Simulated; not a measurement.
# Structure relaxation of BeS

Method: DFT PBE, scalar-relativistic, plane waves, PAW. Cutoff 420 eV, Γ-centred k mesh, Gaussian smearing, no spin polarisation in the final step.

BeS was placed on the NaTl (B32) structure type (Fd-3m, No. 227), with Be in place of Na, S in place of Tl, at a guessed volume.

```yaml
crystal:
  lattice:
    - [0.00000, 3.10633, 3.10633]
    - [3.10633, 0.00000, 3.10633]
    - [3.10633, 3.10633, 0.00000]
  atoms:
    - { symbol: Be, position: [0.50000, 0.50000, 0.50000] }
    - { symbol: Be, position: [0.75000, 0.75000, 0.75000] }
    - { symbol: S, position: [0.00000, 0.00000, 0.00000] }
    - { symbol: S, position: [0.25000, 0.25000, 0.25000] }
```

Cell and atoms relax at zero pressure; the relaxation can't lower the symmetry of the start. After a coarse first stage the cell is made exact in the group found at 0.06 Å.

Energies over the elements count from the elements' standard structures at the same level, with no empirical corrections.

Task: What does it relax into?

Result: It keeps Fd-3m (No. 227). The result has the NaTl (B32) structure. Conventional cell: a = 5.918 Å. Be has 4 Be at 2.56 Å, 4 S at 2.56 Å and 6 S at 2.96 Å; around S lie 4 Be at 2.56 Å, 4 S at 2.56 Å and 6 Be at 2.96 Å.

```xyz
4
Lattice="0.0000 2.9591 2.9591 2.9591 0.0000 2.9591 2.9591 2.9591 0.0000" Properties=species:S:1:pos:R:3 pbc="T T T"
Be    2.9591    2.9591    2.9591
Be    4.4386    4.4386    4.4386
S     0.0000    0.0000    0.0000
S     1.4795    1.4795    1.4795
```

Task: What are its volume, energy, density and gap?

Result: The volume per atom is 12.95 Å³ and the density is 2.63 g/cm³. The energy over the elements is 0.87 eV/atom and the gap on the 14×14×14 mesh is 0 eV (a metal).

The final run used a 14×14×14 mesh on its 4-atom cell and 0.10 eV smearing. For metals, differences of a few meV/atom aren't resolved. A later test with randomly moved atoms lowered the energy by 1798 meV/atom on a coarse mesh, so it isn't stable against such moves and is likely a saddle point held by symmetry.

This form isn't the usual stable structure of the compound.

Cost: 6 runs of about 20 core-minutes in all, on Arm Neoverse V2 (shared hosts).